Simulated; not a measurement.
Guessed and relaxed cells of Be7S

This trial cell of Be7S was written down by chemical analogy (P312, No. 149). Its size is a guess.

start.cif

```cif
data_structure
_symmetry_space_group_name_H-M 'P 1'
_symmetry_Int_Tables_number 1
_cell_length_a 3.9500
_cell_length_b 3.9500
_cell_length_c 5.2100
_cell_angle_alpha 90.000
_cell_angle_beta 90.000
_cell_angle_gamma 120.000
_cell_volume 70.40
loop_
_atom_site_label
_atom_site_type_symbol
_atom_site_fract_x
_atom_site_fract_y
_atom_site_fract_z
_atom_site_occupancy
Be1 Be 0.00000 0.33330 0.34000 1
Be2 Be 0.66670 0.00000 0.66000 1
Be3 Be 0.00000 0.66670 0.66000 1
Be4 Be 0.66670 0.66670 0.34000 1
Be5 Be 0.33330 0.00000 0.34000 1
Be6 Be 0.33330 0.33330 0.66000 1
Be7 Be 0.33333 0.66667 0.00000 1
S1 S 0.00000 0.00000 0.00000 1
```

All numbers below come from DFT PBE, scalar-relativistic, plane waves, PAW. Cutoff 420 eV, Gaussian smearing, Γ-centred meshes. Cell and atoms relax first on a coarse mesh, the cell is then made exact in the group found at 0.06 to 0.08 Å, and last on a converged mesh; the steps can't lower the symmetry of their start. No spin polarisation.

end.cif

```cif
data_structure
_symmetry_space_group_name_H-M 'P 1'
_symmetry_Int_Tables_number 1
_cell_length_a 3.7257
_cell_length_b 3.7257
_cell_length_c 6.7657
_cell_angle_alpha 90.000
_cell_angle_beta 90.000
_cell_angle_gamma 120.000
_cell_volume 81.33
loop_
_atom_site_label
_atom_site_type_symbol
_atom_site_fract_x
_atom_site_fract_y
_atom_site_fract_z
_atom_site_occupancy
Be1 Be 0.00286 0.33551 0.35923 1
Be2 Be 0.66449 0.99714 0.64077 1
Be3 Be 0.00286 0.66735 0.64077 1
Be4 Be 0.66449 0.66735 0.35923 1
Be5 Be 0.33265 0.99714 0.35923 1
Be6 Be 0.33265 0.33551 0.64077 1
Be7 Be 0.33333 0.66667 0.00000 1
S1 S 0.00000 0.00000 0.00000 1
```

The symmetry stays P312 (No. 149). The volume per atom grows by 15.5 %, from 8.8 to 10.2 Å³. The shortest distance goes from 2.12 Å (Be–Be) to 2.13 Å (Be–Be). The ratio c/a of the conventional cell changes by a factor of 1.38.

For Be7S, the volume per atom is 10.17 Å³. The density is 1.94 g/cm³, the energy over the elements is +0.15 eV/atom and the gap on the 12×12×6 mesh of the 8-atom cell is 0 eV (a metal).

The zero of energy is the elements' standard structures at the same level; no fitted shifts are applied. The separate elements lie lower, so it is unstable against them.

The last run used Gaussian smearing of 0.10 eV. The reference form of S is held partly by dispersion forces, which this level lacks. Symmetry constrained the relaxation, so the result can be a saddle point. Another cell of the same search, in Amm2, lies 20 meV/atom lower, so this cell isn't the stable form at this level.

Cost: 3 of the runs behind this (PBE cell relaxation; inputs of 8 atoms) took 13 s to 1.7 min of wall time each, on one thread of AMD EPYC 7R43 (Zen 3). Launch command: `dft run input.yaml --threads 1 --pin off --max-ram 2560MiB --backend cpu --events-out ev --progress --plain --runs-dir out`. The hosts were shared with other jobs. The program was a development build.
